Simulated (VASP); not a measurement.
# Input and output of a VASP PBE single-point calculation on InSb (distorted CsCl)

INCAR

```
ISMEAR = -1
LREAL = .FALSE.
SIGMA = 0.02
ISIF = 2
PREC = Accurate
NSW = 0
LCHARG = .FALSE.
EDIFF = 1E-7
NELM = 120
IBRION = -1
ENCUT = 520
LWAVE = .FALSE.
NBANDS = 16
LASPH = .TRUE.
GGA = PE
```

KPOINTS

```
KPOINTS created by Atomic Simulation Environment
0
Gamma
6 6 6
0 0 0
```

POSCAR

```
In Sb
 1.0000000000000000
     3.6814000000000000    0.0155000000000000   -0.0569000000000000
     0.0155000000000000    3.8496000000000001    0.0435000000000000
    -0.0569000000000000    0.0435000000000000    3.7187999999999999
 In  Sb
   1   1
Cartesian
 -0.0114143100000000  3.6751327700000003  3.6433748799999996
  1.5364768600000001  2.0945810199999997  1.8754180399999998
```

VASP ran with the recommended PBE PAW datasets (18 valence electrons in the cell).

Command

```
mpirun -np 1 vasp_std
```

OSZICAR

```
N       E                     dE             d eps       ncg     rms          rms(c)
DAV:   1     0.104626744515E+03    0.10463E+03   -0.76019E+03  3584   0.125E+03
DAV:   2    -0.153060110660E+00   -0.10478E+03   -0.10150E+03  3968   0.290E+02
DAV:   3    -0.613397034096E+01   -0.59809E+01   -0.59319E+01  4576   0.673E+01
DAV:   4    -0.627554172095E+01   -0.14157E+00   -0.14151E+00  4552   0.111E+01
DAV:   5    -0.628244055356E+01   -0.68988E-02   -0.68987E-02  5440   0.215E+00    0.342E+00
DAV:   6    -0.623764479545E+01    0.44796E-01   -0.66381E-02  4728   0.456E+00    0.190E+00
DAV:   7    -0.623040588053E+01    0.72389E-02   -0.24680E-02  5176   0.200E+00    0.374E-01
DAV:   8    -0.622970985547E+01    0.69603E-03   -0.32034E-03  4848   0.740E-01    0.150E-01
DAV:   9    -0.622970000559E+01    0.98499E-05   -0.25917E-04  5064   0.200E-01    0.539E-02
DAV:  10    -0.622969777182E+01    0.22338E-05   -0.23742E-05  5296   0.592E-02    0.203E-02
DAV:  11    -0.622969811057E+01   -0.33875E-06   -0.29920E-06  4920   0.194E-02    0.749E-03
DAV:  12    -0.622969828167E+01   -0.17110E-06   -0.51000E-07  4608   0.828E-03    0.201E-03
DAV:  13    -0.622969817283E+01    0.10884E-06   -0.47463E-08  2616   0.175E-03    0.517E-04
DAV:  14    -0.622969816940E+01    0.34333E-08   -0.16237E-08  2288   0.181E-03
   1 F= -.62296982E+01 E0= -.62283110E+01  d E =-.277429E-02
```

From OUTCAR

```
k-points           NKPTS =    112   k-points in BZ     NKDIM =    112   number of bands    NBANDS=     16

   NELECT =      18.0000    total number of electrons

   dimension x,y,z NGX =    28 NGY =   30 NGZ =   28
   dimension x,y,z NGXF=    56 NGYF=   60 NGZF=   56

  energy-cutoff  :      520.00
  volume of cell :       52.68
      direct lattice vectors                 reciprocal lattice vectors
     3.681400000  0.015500000 -0.056900000     0.271705056 -0.001141119  0.004170608
     0.015500000  3.849600000  0.043500000    -0.001141119  0.259806381 -0.003056499
    -0.056900000  0.043500000  3.718800000     0.004170608 -0.003056499  0.269003513

 k-points in reciprocal lattice and weights: KPOINTS created by Atomic Simulation Env
   0.00000000  0.00000000  0.00000000       0.005
   0.16666667 -0.00000000  0.00000000       0.009
   0.33333333 -0.00000000  0.00000000       0.009
   0.50000000  0.00000000  0.00000000       0.005
  -0.00000000  0.16666667 -0.00000000       0.009
   0.16666667  0.16666667 -0.00000000       0.009
   0.33333333  0.16666667  0.00000000       0.009
   0.50000000  0.16666667 -0.00000000       0.009
   ...

 E-fermi :   7.9279

 k-point     1 :       0.0000    0.0000    0.0000
  band No.  band energies     occupation
      1      -6.6641      2.00000
      2      -6.6429      2.00000
      3      -6.5599      2.00000
      4      -6.5356      2.00000
      5      -6.5133      2.00000
      6      -3.7902      2.00000
      7       6.0907      2.00000
      8       7.0433      2.00000
      9       7.3538      2.00000
     10       7.7888      1.99810
     11      11.3951      0.00000
     12      11.9221      0.00000
     13      16.7606      0.00000
     14      17.0652      0.00000
     15      17.6283      0.00000
     16      19.6925      0.00000

 k-point     2 :       0.1667   -0.0000    0.0000
  band No.  band energies     occupation
      1      -6.6469      2.00000
      2      -6.6258      2.00000
      3      -6.5689      2.00000
      4      -6.5502      2.00000
      5      -6.5203      2.00000
      6      -3.5024      2.00000
      7       4.5354      2.00000
      8       7.2920      2.00000
      9       7.6629      2.00000
     10       8.0311      0.01147
     11      11.8277      0.00000
     12      13.4843      0.00000
     13      15.5982      0.00000
     14      15.7212      0.00000
     15      16.1835      0.00000
     16      18.5170      0.00000

 k-point     3 :       0.3333   -0.0000    0.0000
  band No.  band energies     occupation
      1      -6.6391      2.00000
      2      -6.6000      2.00000
      3      -6.5782      2.00000
      4      -6.5608      2.00000
      5      -6.5261      2.00000
      6      -2.7166      2.00000
      7       2.1850      2.00000
      8       8.0198      0.02003
      9       8.4573      0.00000
     10       8.9285      0.00000
     11      12.2297      0.00000
     12      12.5812      0.00000
     13      13.5984      0.00000
     14      13.8431      0.00000
     15      16.2691      0.00000
     16      18.4174      0.00000

 k-point     4 :       0.5000    0.0000    0.0000
  band No.  band energies     occupation
      1      -6.6373      2.00000
      2      -6.6133      2.00000
      3      -6.5913      2.00000
      4      -6.5316      2.00000
      5      -6.5266      2.00000
      6      -2.0588      2.00000
      7       0.9505      2.00000
      8       8.5759      0.00000
      9       9.1006      0.00000
     10      10.0633      0.00000
     11      10.8180      0.00000
     12      12.1262      0.00000
     13      12.4685      0.00000
     14      13.6135      0.00000
     15      15.0498      0.00000
     16      20.5582      0.00000

 k-point     5 :      -0.0000    0.1667   -0.0000
  band No.  band energies     occupation
      1      -6.6618      2.00000
      2      -6.6220      2.00000
      3      -6.5677      2.00000
      4      -6.5460      2.00000
      5      -6.5160      2.00000
      6      -3.5420      2.00000
      7       4.1069      2.00000
      8       7.6123      2.00000
      9       7.9424      0.65405
     10       8.3583      0.00000
     11      12.0820      0.00000
     12      12.7254      0.00000
     13      15.3760      0.00000
     14      15.8543      0.00000
     15      16.1476      0.00000
     16      18.2569      0.00000

 k-point     6 :       0.1667    0.1667   -0.0000
  band No.  band energies     occupation
      1      -6.6419      2.00000
      2      -6.6096      2.00000
      3      -6.5748      2.00000
      4      -6.5609      2.00000
      5      -6.5259      2.00000
      6      -3.2518      2.00000
      7       4.1134      2.00000
      8       5.7358      2.00000
      9       7.9259      1.05135
     10       9.6754      0.00000
     11      12.2046      0.00000
     12      13.2684      0.00000
     13      14.6502      0.00000
     14      15.1027      0.00000
     15      16.6580      0.00000
     16      17.7832      0.00000

 k-point     7 :       0.3333    0.1667    0.0000
  band No.  band energies     occupation
      1      -6.6316      2.00000
      2      -6.6159      2.00000
      3      -6.5813      2.00000
      4      -6.5453      2.00000
      5      -6.5337      2.00000
      6      -2.4648      2.00000
      7       2.4413      2.00000
      8       5.7672      2.00000
      9       8.6954      0.00000
     10       9.6993      0.00000
     11      11.0023      0.00000
     12      13.6293      0.00000
     13      13.8186      0.00000
     14      14.8940      0.00000
     15      17.5107      0.00000
     16      18.1499      0.00000

 k-point     8 :       0.5000    0.1667   -0.0000
  band No.  band energies     occupation
      1      -6.6431      2.00000
      2      -6.6173      2.00000
      3      -6.5940      2.00000
      4      -6.5337      2.00000
      5      -6.5156      2.00000
      6      -1.8070      2.00000
      7       1.2238      2.00000
      8       6.5394      2.00000
      9       8.4566      0.00000
     10       9.3132      0.00000
     11      11.8457      0.00000
     12      12.6263      0.00000
     13      13.2002      0.00000
     14      14.7944      0.00000
     15      16.6858      0.00000
     16      18.5396      0.00000

 k-point     9 :      -0.3333    0.1667   -0.0000
  band No.  band energies     occupation
      1      -6.6342      2.00000
      2      -6.6089      2.00000
      3      -6.5838      2.00000
      4      -6.5479      2.00000
      5      -6.5312      2.00000
      6      -2.4590      2.00000
      7       2.3823      2.00000
      8       5.7879      2.00000
      9       8.7132      0.00000
     10       9.6192      0.00000
     11      11.3062      0.00000
     12      13.4932      0.00000
     13      13.9588      0.00000
     14      14.7565      0.00000
     15      17.4873      0.00000
     16      18.0633      0.00000

 k-point    10 :      -0.1667    0.1667   -0.0000
  band No.  band energies     occupation
      1      -6.6429      2.00000
      2      -6.6052      2.00000
      3      -6.5780      2.00000
      4      -6.5616      2.00000
      5      -6.5229      2.00000
      6      -3.2504      2.00000
      7       3.9769      2.00000
      8       5.8879      2.00000
      9       7.9411      0.68277
     10       9.5430      0.00000
     11      12.3112      0.00000
     12      13.6855      0.00000
     13      14.4945      0.00000
     14      15.0944      0.00000
     15      16.4680      0.00000
     16      18.1407      0.00000

 k-point    11 :      -0.0000    0.3333   -0.0000
  band No.  band energies     occupation
      1      -6.6577      2.00000
      2      -6.5910      2.00000
      3      -6.5769      2.00000
      4      -6.5648      2.00000
      5      -6.5186      2.00000
      6      -2.8805      2.00000
      7       1.9177      2.00000
      8       8.3281      0.00000
      9       8.6091      0.00000
     10       9.4325      0.00000
     11      12.4284      0.00000
     12      12.7337      0.00000
     13      13.4734      0.00000
     14      14.1762      0.00000
     15      16.2567      0.00000
     16      17.1516      0.00000

 k-point    12 :       0.1667    0.3333    0.0000
  band No.  band energies     occupation
      1      -6.6376      2.00000
      2      -6.6085      2.00000
      3      -6.5782      2.00000
      4      -6.5573      2.00000
      5      -6.5300      2.00000
      6      -2.5879      2.00000
      7       2.2186      2.00000
      8       6.1421      2.00000
      9       8.5975      0.00000
     10       9.9806      0.00000
     11      11.1280      0.00000
     12      13.5197      0.00000
     13      14.1459      0.00000
     14      15.0117      0.00000
     15      17.3024      0.00000
     16      17.8228      0.00000

 ...

  Total        1.6267952      1.3154391      2.6943260     -0.8987667      0.3595585     -0.4422431
  in kB       49.4743567     40.0053449     81.9402767    -27.3334374     10.9349508    -13.4495670
  external PRESSURE =      57.1399928 kB  Pullay stress =       0.0000000 kB

 POSITION                                       TOTAL-FORCE (eV/Angst)
 -----------------------------------------------------------------------------------
     -0.01141      3.67513      3.64337        -0.685084      0.948913      0.203971
      1.53648      2.09458      1.87542         0.685084     -0.948913     -0.203971
 -----------------------------------------------------------------------------------
    total drift:                               -0.000070     -0.000131     -0.000493

  FREE ENERGIE OF THE ION-ELECTRON SYSTEM (eV)
  ---------------------------------------------------
  free  energy   TOTEN  =        -6.2296981694 eV

  energy  without entropy=       -6.2269238811  energy(sigma->0) =       -6.22831103
```

The gap between bands v and c on the k mesh is -3.39 eV (bands overlap: a metal), the least direct gap on the k mesh is 0.12 eV and the pressure is 5.7 GPa. The largest force is 1.19 eV/Å.

Band v is the last that the valence electrons fill when counted band by band, and c is the next.

The run took about 84 s on one core of a shared host (Intel Xeon Platinum 8488C) and held 0.23 GiB at most.
